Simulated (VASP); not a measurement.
GdSe:

```xyz
2
Lattice="0.0000 3.1882 3.1882 3.1882 0.0000 3.1882 3.1882 3.1882 0.0000" Properties=species:S:1:pos:R:3 pbc="T T T"
Gd    0.0000    0.0000    0.0000
Se    1.5941    1.5941    1.5941
```

The cell comes from a database or a generator and needn't be the stable form of this composition.

Base run:

| Property | Result |
| --- | --- |
| Program | VASP 6.6.1 |
| Functional | PBEsol |
| Potentials or basis | VASP PAW PBE potentials, release 64 (Gd, Se) |
| Cutoff | 520 eV |
| k mesh | 5 × 5 × 5 |
| Occupations | gaussian, width 0.05 eV |
| Spin | no spin polarisation |
| Hubbard terms | Gd f U = 2 eV |

Its results: band gap on the k mesh 0.06 eV, indirect (least direct gap 0.10 eV); pressure 3.0 GPa.

Task: The run is repeated on the same cell with these changes: spin from no spin polarisation to collinear spin, random start; further incar settings from ALGO = Normal; EDIFF = 1e-06; NBANDS = 19 to ALGO = Normal; EDIFF = 1e-06; NBANDS = 23. What comes out?

Result: Band gap on the k mesh none (metal or under the smearing width); pressure 0.6 GPa; net moment -7.55 μB per cell; site moments Gd -6.99; Se +0.04 μB.

Caveats: the PAW data sets were made with another functional, which shifts forces and pressure a little; spin-orbit coupling is left out, which moves the levels of the heavy elements; an odd mesh through Γ misses points on the zone boundary, where band edges often lie (some runs); a cell with one magnetic atom can't hold antiferromagnetic order, which such compounds often take (some runs).

Not every run made on this cell is shown here.

Time and hardware: of two timed runs behind this (PBEsol+U single point; inputs of 2 atoms), the shorter needed 28 s of wall time and the longer 71 s, on one MPI rank of AMD EPYC 9R45 (Zen 5) or Intel Xeon 6975P-C (Granite Rapids). Launch command: `mpirun -np 1 vasp_std > vasp.out`. The hosts were shared with other jobs.
